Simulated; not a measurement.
Method: DFT PBE, scalar-relativistic, plane waves, PAW. Settings: cutoff 420 eV, Γ-centred meshes spaced at most about 0.3 Å⁻¹, and about 0.25 Å⁻¹ or finer for metals (2π included), Gaussian smearing. No spin polarisation.

Each guess is relaxed in cell and atoms at zero pressure, on a coarse mesh first where it starts far from rest and then on a converged one. The steps can't lower the symmetry of the start, but it can rise. Energies are static (0 K, no zero-point motion).

Two unrelaxed guesses for Lu2AlN3:

A.

```yaml
crystal:
  lattice:
    - [4.36991, 0.00000, 0.00000]
    - [-2.18496, 3.78446, 0.00000]
    - [0.00000, 0.00000, 6.78027]
  atoms:
    - { symbol: Lu, position: [0.00000, 0.00000, 0.34057] }
    - { symbol: Lu, position: [0.00000, 0.00000, 0.65943] }
    - { symbol: Al, position: [0.33333, 0.66667, 0.00000] }
    - { symbol: N, position: [0.00000, 0.00000, 0.86860] }
    - { symbol: N, position: [0.00000, 0.00000, 0.13140] }
    - { symbol: N, position: [0.66667, 0.33333, 0.50000] }
```

B.

```yaml
crystal:
  lattice:
    - [2.59084, -4.01303, 0.00000]
    - [2.59084, 4.01303, 0.00000]
    - [0.00000, 0.00000, 4.72680]
  atoms:
    - { symbol: Lu, position: [0.00000, 0.50000, 0.00000] }
    - { symbol: Lu, position: [0.50000, 0.00000, 0.00000] }
    - { symbol: Al, position: [0.50000, 0.50000, 0.00000] }
    - { symbol: N, position: [0.00000, 0.50000, 0.50000] }
    - { symbol: N, position: [0.50000, 0.00000, 0.50000] }
    - { symbol: N, position: [0.00000, 0.00000, 0.00000] }
```

Question: Do they relax into the same structure? If not, which is lower?

Answer: No. A ends lower, by 1.46 eV/atom. A: P-6m2 at 18.7 Å³/atom → P-6m2 at 13.9 Å³/atom; B: Cmmm at 16.4 Å³/atom → Cmmm at 20.0 Å³/atom. Counting N atoms around Al and Lu (those within 1.25 times the shortest such distance or 1.15 times the sum of covalent radii; a plus sign parts nearer from farther groups; the shortest distance is added where it is long for a bond), the end of A has Lu 1+3, Al 6 and the end of B has Lu 2+2, Al 10+2 from 3.4 Å. The end of A holds N–N pairs (shortest 1.54 Å); in the end of B the shortest N–N distance is 3.41 Å. End of A. Conventional cell: a = 3.318 Å, c = 8.731 Å. Lu has 1 N at 2.13 Å and 3 N at 2.41 Å; around Al lie 6 N at 2.07 Å; around N on a site of symmetry 3m lie 1 N at 1.54 Å, 3 Al at 2.07 Å and 1 Lu at 2.13 Å; 1 more site not described. End of B. Conventional cell: a = 7.042 Å, b = 8.260 Å, c = 4.135 Å. Lu is surrounded by 2 N at 2.07 Å, 2 Al at 2.71 Å and 2 N at 2.71 Å; Al is surrounded by 4 Lu at 2.71 Å; around N on a site of symmetry 2/m lie 2 Lu at 2.07 Å; 1 more site not described.

Ends held by symmetry can be saddle points. Neither end is the lowest form computed: that has space group R-3m (No. 166) and lies 0.33 eV/atom below the better end. Some candidate types were left out of the draw beforehand, so a known form may be missing.
